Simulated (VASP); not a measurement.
A run of VASP 6.6.1 is set up as follows.

Contents of INCAR:

```
ALGO = Normal
EDIFF = 1E-7
ENCUT = 900
GGA = PS
ISIF = 2
ISMEAR = 0
LASPH = T
LCHARG = F
LREAL = F
LWAVE = F
NBANDS = 14
NELM = 100
PREC = Accurate
SIGMA = 0.02
```

The input KPOINTS:

```
k-points
0
Gamma
  1 1 1
```

File POSCAR:

```
Cl
1.0
   10.0000000000      0.0000000000      0.0000000000
    0.0000000000     10.5000000000      0.0000000000
    0.0000000000      0.0000000000     11.0000000000
Cl
2
Direct
    0.5000000000      0.5000000000      0.4099900000
    0.5000000000      0.5000000000      0.5900100000
```

Potentials or basis: VASP PAW PBE potentials, release 64 (Cl_h).

Launch:

```console
$ cat potpaw_PBE.64/Cl_h/POTCAR > POTCAR
$ mpirun -np 1 vasp_std > vasp.out
```

(1) Predict the largest force.

(2) Predict the gap between the frontier levels.

Answers

(1) 0.124 eV/Å.

(2) 3.11 eV.

Caveat: the PAW data sets were made with another functional, which shifts forces and pressure a little.

Cost: the PBEsol single point behind this (2 atoms in its input) took 2.9 min (wall time) on one MPI rank of Intel Xeon Platinum 8559C (Emerald Rapids). The host was shared, so the time is rough.
